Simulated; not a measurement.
Which arrangement of a defect in zincblende GaAs is lowest?

Calculated with an electronic-structure code (density functional theory, PAW, plane waves); no spin–orbit coupling unless a column names it. Supercell Ga33As32, charge +1, a = 11.320 Å, b = 11.320 Å, c = 11.320 Å, α = 90.00°, β = 90.00°, γ = 90.00°, the single k point (¼, ¼, ¼) without its symmetry partners. All starts hold the same atoms, so total energies compare directly. Each was relaxed with PBEsol in a fixed cell.

Starts (places in fractions of the cell):
- start 1: Ga started in the widest void at (0.500, 0.500, 0.750)
- start 2: an added Ga started as a split pair with a Ga atom at (0.500, 0.500, 0.500)

Question: Which start is likely to end lowest, and by about how much?

Answer: PBEsol: start 2, by 0.17 eV over the next.

| start | PBEsol energy above the lowest (eV) | moment (μB; PBEsol) | nearest atoms at the end (Å) |
| --- | --- | --- | --- |
| start 1 | 0.17 | 0 (no spin) | As 2.55, As 2.55, As 2.55, As 2.62 |
| start 2 | 0.00 | 0 (no spin) | As 2.40, As 2.54, As 2.54, As 2.54 |

By PBEsol the Boltzmann weight of the second against the lowest is about 0.1 at 1000 K, before site counts and vibrations. In start 2 an atom moved over 1.2 Å, so the end is another structure than the start's name says. Two or more spare electrons ran without spin, so states with unpaired spins weren't tried; where they sit decides much of these differences.

Nearest atoms count from the first placed atom, else from the first vacant site. Each end is a point of small forces, not tested as a minimum, and a lower structure may exist that no start reached.

Cost: of two timed runs behind this (PBEsol relaxation; inputs of 65 atoms), the shorter took 6.9 s of wall time and the longer 18 s, on one NVIDIA GB200 or H100 GPU, with 4 to 8 threads of AMD EPYC 7R13 or Arm Neoverse V2. Launch command of the longer: `dft run in.yaml --threads 4 --pin off --max-ram 42750MiB --runs-dir r --events-out ev --progress --plain --backend cuda --devices 0, --max-vram 37GiB`. The hosts were shared, so the times are rough. The program was a development build.
